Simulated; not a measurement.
**Mn started on a Zn site in chalcopyrite ZnSiP2, 64 atoms, charge 0**

The calculation used DFT, PBEsol, PAW, plane waves.

Command:

```sh
dft run in.yaml --threads 8 --pin off --max-ram 118750MiB --runs-dir r --events-out ev --progress --plain --backend cuda --devices 0,
```

The input less its lattice and atoms (starting moments on atoms near the defect: 1 μB in all):

```yaml
crystal:
  symmetry: { detect: false }
kpoints:
  mp_grid: { grid: [1, 1, 1], shift: [0.25, 0.25, 0.25] }
hamiltonian:
  xc: pbesol
magnetization:
  spin_polarized: true
scf:
  occupations: { method: fermi_dirac, width: 0.01 }
relax:
  f_tol: 0.03
  max_steps: 80
  escape_saddle: false
  adjacent_minimum: "off"
output:
  forces: true
  eigenvalues: true
  populations: true
```

Start:

```xyz
64
Lattice="10.7046 -0.0001 0.0000 -0.0001 10.7046 0.0000 0.0000 0.0000 10.4452" Properties=species:S:1:pos:R:3 pbc="T T T"
Zn   10.6909    0.0043    0.0188
Zn    0.0419    5.3420   10.4058
Zn    5.3521   10.6689    0.0169
Zn    5.3484    5.3286    0.0063
Zn    0.0019    2.6799    2.6419
Zn    0.0073    8.0522    2.6349
Zn    5.3399    8.0505    2.6046
Zn    2.7117    0.0022    7.8314
Zn    2.6910    5.3384    7.8404
Zn    8.0114   10.6869    7.8558
Zn    8.0557    5.3513    7.8151
Zn    2.6634    2.6729    5.2222
Zn    2.6871    8.0148    5.2331
Zn    8.0272    2.6647    5.2518
Zn    8.0339    8.0340    5.2514
Mn    5.3148    2.6808    2.6466
Si   10.6677   10.6639    5.2040
Si    0.0022    5.3422    5.2178
Si    5.3751    0.0321    5.2290
Si    5.3279    5.3560    5.2235
Si    2.6553    0.0109    2.6253
Si    2.6811    5.3509    2.6190
Si    8.0422    0.0155    2.6138
Si    8.0618    5.3376    2.5836
Si    2.6692    2.6940    0.0168
Si    2.6954    8.0161    0.0018
Si    8.0050    2.6751   10.4075
Si    8.0530    8.0317   10.4442
Si    0.0103    2.6762    7.8315
Si   10.6965    8.0275    7.8401
Si    5.3677    2.6426    7.7989
Si    5.3477    8.0491    7.8370
P     1.4407    1.3740    1.2817
P     1.3870    6.6827    1.3088
P     6.7315    1.3097    1.3115
P     6.7823    6.6958    1.3062
P     1.2785    1.3589    6.5150
P     1.3025    6.6878    6.5513
P     6.6165    1.3528    6.5280
P     6.6162    6.6711    6.5622
P     3.9428    3.9958    1.3162
P     3.9784    9.3880    1.3157
P     9.2854    4.0207    1.3090
P     9.3089    9.3881    1.2855
P     4.0237    1.2701    3.9179
P     4.0262    6.6142    3.9065
P     9.3559    1.2753    3.9216
P     9.3660    6.6203    3.9197
P     1.3165    4.0906    3.9249
P     1.3681    9.4536    3.8979
P     6.6591    4.1014    3.9127
P     6.6885    9.4315    3.9145
P     1.3704    3.9306    9.1353
P     1.3301    9.3341    9.1401
P     6.7020    3.9346    9.1620
P     6.7258    9.2726    9.1363
P     4.0604    4.0320    6.5505
P     4.0723    9.3631    6.5229
P     9.4506    4.0112    6.5286
P     9.4279    9.3542    6.5338
P     3.9927    1.4191    9.1153
P     4.0180    6.7767    9.1733
P     9.3492    1.3982    9.1374
P     9.3879    6.7568    9.1449
```

Steps:

```json
{"step": "start", "energy less the first (eV)": "0.000", "largest force component (eV/Å)": "0.840"}
{"step": "1", "energy less the first (eV)": "-0.366", "largest force component (eV/Å)": "0.339"}
{"step": "2", "energy less the first (eV)": "-0.444", "largest force component (eV/Å)": "0.032"}
{"step": "3", "energy less the first (eV)": "-0.445", "largest force component (eV/Å)": "0.005"}
```

A structure on the way, about -0.37 eV from the start:

```xyz
64
Lattice="10.7046 -0.0001 0.0000 -0.0001 10.7046 0.0000 0.0000 0.0000 10.4452" Properties=species:S:1:pos:R:3 pbc="T T T"
Zn   10.6874   10.6982    0.0136
Zn    0.0190    5.3549   10.4266
Zn    5.3489   10.6839    0.0358
Zn    5.3521    5.3420    0.0044
Zn    0.0019    2.6764    2.6361
Zn    0.0053    8.0308    2.6304
Zn    5.3413    8.0438    2.6133
Zn    2.7077   10.6993    7.8479
Zn    2.6850    5.3326    7.8317
Zn    8.0277   10.6970    7.8580
Zn    8.0433    5.3589    7.8177
Zn    2.6655    2.6721    5.2355
Zn    2.6811    8.0221    5.2407
Zn    8.0260    2.6634    5.2429
Zn    8.0314    8.0328    5.2468
Mn    5.3269    2.6711    2.6275
Si   10.6996   10.6971    5.2149
Si    0.0131    5.3505    5.2118
Si    5.3669    0.0076    5.2253
Si    5.3563    5.3545    5.2060
Si    2.6631    0.0049    2.6205
Si    2.6749    5.3679    2.6118
Si    8.0294    0.0038    2.6066
Si    8.0515    5.3580    2.5932
Si    2.6738    2.6772    0.0050
Si    2.6846    8.0241   10.4417
Si    8.0219    2.6873   10.4228
Si    8.0406    8.0299   10.4417
Si    0.0121    2.6815    7.8213
Si    0.0085    8.0384    7.8354
Si    5.3551    2.6682    7.8233
Si    5.3593    8.0338    7.8428
P     1.4186    1.3485    1.2964
P     1.4017    6.6941    1.3010
P     6.7637    1.3353    1.3037
P     6.7732    6.7013    1.3068
P     1.2750    1.3338    6.5320
P     1.2781    6.6852    6.5406
P     6.6102    1.3387    6.5368
P     6.6080    6.6793    6.5399
P     3.9287    4.0112    1.3088
P     3.9437    9.3668    1.3158
P     9.2897    4.0137    1.3110
P     9.2996    9.3652    1.3037
P     4.0097    1.2568    3.9272
P     4.0144    6.6183    3.9157
P     9.3563    1.2584    3.9159
P     9.3643    6.6172    3.9269
P     1.3398    4.0887    3.9160
P     1.3470    9.4419    3.9100
P     6.6885    4.0927    3.8988
P     6.6947    9.4331    3.9196
P     1.3426    3.9355    9.1442
P     1.3356    9.3115    9.1442
P     6.6951    3.9425    9.1438
P     6.7006    9.2921    9.1448
P     4.0894    4.0283    6.5262
P     4.0913    9.3608    6.5349
P     9.4476    4.0207    6.5205
P     9.4436    9.3670    6.5244
P     4.0186    1.4079    9.1376
P     4.0127    6.7681    9.1528
P     9.3688    1.4196    9.1360
P     9.3811    6.7702    9.1337
```

End:

```
Zn Mn Si P
1.0
    10.70463   -0.00005   -0.00001
    -0.00005   10.70463   -0.00001
    -0.00001   -0.00001   10.44518
Zn Mn Si P
15 1 16 32
Direct
  0.99988 0.00040 0.00042
  0.99974 0.50032 0.00033
  0.49946 0.00081 0.00136
  0.50068 0.49972 0.00138
  0.00044 0.24965 0.25087
  0.00013 0.74921 0.25077
  0.50046 0.74955 0.25081
  0.25074 0.99972 0.75090
  0.25067 0.49965 0.75092
  0.75031 0.99967 0.75102
  0.75057 0.49928 0.75055
  0.25034 0.25121 0.50051
  0.24965 0.75056 0.50125
  0.74868 0.25017 0.49991
  0.74975 0.75018 0.50122
  0.49895 0.24771 0.24925
  0.00069 0.00035 0.49994
  0.00054 0.50040 0.49999
  0.50084 0.99969 0.50035
  0.50081 0.50063 0.49981
  0.24915 0.99953 0.25001
  0.24973 0.50188 0.25031
  0.75162 0.99933 0.25032
  0.75118 0.50082 0.25014
  0.25006 0.25057 0.99967
  0.25067 0.75051 0.00000
  0.75159 0.25048 0.99962
  0.75070 0.75036 0.99992
  0.00068 0.25058 0.74886
  0.00055 0.75049 0.74990
  0.50058 0.25049 0.75001
  0.50078 0.75015 0.75069
  0.13232 0.12510 0.12489
  0.13185 0.62570 0.12456
  0.63516 0.12431 0.12478
  0.63292 0.62520 0.12510
  0.11870 0.12455 0.62487
  0.11797 0.62434 0.62557
  0.61789 0.12445 0.62541
  0.61795 0.62452 0.62572
  0.36626 0.37566 0.12553
  0.36784 0.87458 0.12564
  0.86840 0.37477 0.12540
  0.86881 0.87399 0.12513
  0.37355 0.11567 0.37595
  0.37452 0.61836 0.37575
  0.87475 0.11781 0.37549
  0.87489 0.61809 0.37570
  0.12521 0.38268 0.37483
  0.12434 0.88155 0.37505
  0.62450 0.38319 0.37330
  0.62543 0.88201 0.37495
  0.12430 0.36780 0.87472
  0.12484 0.86784 0.87517
  0.62499 0.36756 0.87542
  0.62457 0.86817 0.87597
  0.38295 0.37541 0.62500
  0.38277 0.87469 0.62564
  0.88207 0.37481 0.62399
  0.88258 0.87528 0.62510
  0.37527 0.13271 0.87516
  0.37548 0.63193 0.87559
  0.87583 0.13249 0.87418
  0.87509 0.63240 0.87459
```

The calculation finished and met its thresholds.

Time: 13 s of wall time on one NVIDIA GB300 with 8 processor threads, on a host shared with other runs; peak host memory 2 GiB.

(1) How much energy did the relaxation gain, and which atom moved most?

The moment started at 1 μB and ended at 5.0 μB; no other spin state is shown. The one k point has no symmetry partners, which can distort the end along one axis.

Results:

(1) 0.45 eV in 3 steps, from a start with small random displacements; atom 35 (P) moved 0.07 Å, the median atom 0.03 Å (drift of the whole cell removed).
